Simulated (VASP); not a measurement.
# Si: bands with their orbital characters

Si, Fd-3m (no. 227), 2 atoms in the cell. PBEsol, projected bands; PAW potentials Si (PBE set).

## Input

INCAR:
```
  ALGO = Normal
  EDIFF = 1E-6
  ENCUT = 750
  GGA = PS
  ISMEAR = 0
  KPAR = 2
  LASPH = T
  LCHARG = F
  LORBIT = 11
  LREAL = F
  LWAVE = F
  NBANDS = 11
  NELM = 120
  PREC = Accurate
  SIGMA = 0.02
```

KPOINTS:
```
Automatic mesh
0
Gamma
  12 12 12
  0 0 0
```

KPOINTS_OPT:
```
path GXWKGLUWLK,UX
10
line-mode
reciprocal
 0.0000000000  0.0000000000  0.0000000000  G
 0.5000000000  0.0000000000  0.5000000000  X

 0.5000000000  0.0000000000  0.5000000000  X
 0.5000000000  0.2500000000  0.7500000000  W

 0.5000000000  0.2500000000  0.7500000000  W
 0.3750000000  0.3750000000  0.7500000000  K

 0.3750000000  0.3750000000  0.7500000000  K
 0.0000000000  0.0000000000  0.0000000000  G

 0.0000000000  0.0000000000  0.0000000000  G
 0.5000000000  0.5000000000  0.5000000000  L

 0.5000000000  0.5000000000  0.5000000000  L
 0.6250000000  0.2500000000  0.6250000000  U

 0.6250000000  0.2500000000  0.6250000000  U
 0.5000000000  0.2500000000  0.7500000000  W

 0.5000000000  0.2500000000  0.7500000000  W
 0.5000000000  0.5000000000  0.5000000000  L

 0.5000000000  0.5000000000  0.5000000000  L
 0.3750000000  0.3750000000  0.7500000000  K

 0.6250000000  0.2500000000  0.6250000000  U
 0.5000000000  0.0000000000  0.5000000000  X
```

POSCAR:
```
Si
1.0
    0.0000000000      2.7218511865      2.7218511865
    2.7218511865      0.0000000000      2.7218511865
    2.7218511865      2.7218511865      0.0000000000
Si
2
Direct
    0.5000000000      0.5000000000      0.5000000000
    0.7500000000      0.7500000000      0.7500000000
```

Commands:
```
cat potpaw_PBE.64/Si/POTCAR > POTCAR
mpirun -np 2 vasp_std > vasp.out
```

## Result

- Gap on the path (eV): 0.47
- Valence top (shares of the projected weight): Si p 1.00
- Conduction bottom (shares of the projected weight): Si p 0.42, Si s 0.58

Characters of the bands next to the gap or Fermi level:

| k point | Band | Energy (eV) | Character |
|---|---|---|---|
| G | 2 | 5.717 | Si p 100 % |
| G | 3 | 5.717 | Si p 100 % |
| G | 4 | 5.717 | Si p 100 % |
| G | 5 | 8.232 | Si p 100 % |
| G | 6 | 8.232 | Si p 100 % |
| G | 7 | 8.232 | Si p 100 % |
| X | 2 | -2.089 | Si s 81 %, Si p 19 % |
| X | 3 | 2.862 | Si p 100 % |
| X | 4 | 2.862 | Si p 100 % |
| X | 5 | 6.321 | Si s 60 %, Si p 40 % |
| X | 6 | 6.321 | Si s 60 %, Si p 40 % |
| X | 7 | 15.721 | Si p 100 % |
| W | 2 | -1.922 | Si s 83 %, Si p 17 % |
| W | 3 | 1.840 | Si p 100 % |
| W | 4 | 1.840 | Si p 100 % |
| W | 5 | 9.890 | Si p 100 % |
| W | 6 | 9.890 | Si p 100 % |
| W | 7 | 10.638 | Si p 62 %, Si s 38 % |
| K | 2 | -1.501 | Si s 77 %, Si p 23 % |
| K | 3 | 1.388 | Si p 100 % |
| K | 4 | 3.289 | Si p 100 % |
| K | 5 | 6.818 | Si s 57 %, Si p 43 % |
| K | 6 | 9.753 | Si p 78 %, Si s 22 % |
| K | 7 | 13.111 | Si p 100 % |

VASP 6.6.1 took 29 s on 2 cores (Intel Xeon Platinum 8488C (Sapphire Rapids)), a shared host.
